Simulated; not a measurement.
All numbers below come from DFT PBE, scalar-relativistic, plane waves, PAW. Settings: cutoff 420 eV, Γ-centred meshes spaced at most about 0.3 Å⁻¹, and about 0.25 Å⁻¹ or finer for metals (2π included), Gaussian smearing. No spin polarisation.

Each guess is relaxed in cell and atoms at zero pressure, on a coarse mesh first where it starts far from rest and then on a converged one. The steps can't lower the symmetry of the start, but it can rise. Energies are static (0 K, no zero-point motion).

Two unrelaxed guesses for Cd3Cl3O:

A.

```cif
data_structure
_symmetry_space_group_name_H-M 'Pm-3m'
_symmetry_Int_Tables_number 221
_cell_length_a 5.5613
_cell_length_b 5.5613
_cell_length_c 5.5613
_cell_angle_alpha 90.000
_cell_angle_beta 90.000
_cell_angle_gamma 90.000
_cell_volume 172.00
loop_
_atom_site_label
_atom_site_type_symbol
_atom_site_symmetry_multiplicity
_atom_site_Wyckoff_symbol
_atom_site_fract_x
_atom_site_fract_y
_atom_site_fract_z
_atom_site_occupancy
Cd1 Cd 3 d 0.50000 0.00000 0.00000 1
Cl1 Cl 3 c 0.00000 0.50000 0.50000 1
O1 O 1 a 0.00000 0.00000 0.00000 1
```

B.

```cif
data_structure
_symmetry_space_group_name_H-M 'Pm-3m'
_symmetry_Int_Tables_number 221
_cell_length_a 5.5360
_cell_length_b 5.5360
_cell_length_c 5.5360
_cell_angle_alpha 90.000
_cell_angle_beta 90.000
_cell_angle_gamma 90.000
_cell_volume 169.67
loop_
_atom_site_label
_atom_site_type_symbol
_atom_site_symmetry_multiplicity
_atom_site_Wyckoff_symbol
_atom_site_fract_x
_atom_site_fract_y
_atom_site_fract_z
_atom_site_occupancy
Cd1 Cd 3 c 0.50000 0.50000 0.00000 1
Cl1 Cl 3 d 0.50000 0.00000 0.00000 1
O1 O 1 b 0.50000 0.50000 0.50000 1
```

Question: Where do they end, and which end is lower?

Answer: Both fall into one structure. A: Pm-3m at 24.6 Å³/atom → Pm-3m at 21.9 Å³/atom; B: Pm-3m at 24.2 Å³/atom → Pm-3m at 21.9 Å³/atom. Conventional cell: a = 5.353 Å. Cd is surrounded by 2 O at 2.68 Å and 4 Cl at 2.68 Å; around Cl lie 4 Cd at 2.68 Å; O is surrounded by 6 Cd at 2.68 Å.

Space group Pm-3m (No. 221). a = 5.353 Å, b = 5.353 Å, c = 5.353 Å, α = 90.00°, β = 90.00°, γ = 90.00°
```tsv
atom	site	symmetry	x	y	z
Cd	3d	4/mm.m	0.5000	0.0000	0.0000
Cl	3c	4/mm.m	0.0000	0.5000	0.5000
O	1a	m-3m	0.0000	0.0000	0.0000
```

Cells without such a test can be saddle points. Shaken at random and relaxed again, the end of A falls into a cell with space group R3m (No. 160), 61 meV/atom lower and the lowest form computed, so it is a saddle point or a shallow minimum. An odd number of electrons in the primitive cell allows no gap without spin; a larger cell or a magnetic state could open one. The cell is a metal run without spin; a magnetic state may lie lower. Some structure types and database cells were kept out of the candidates from the start, so a known form may be missing.
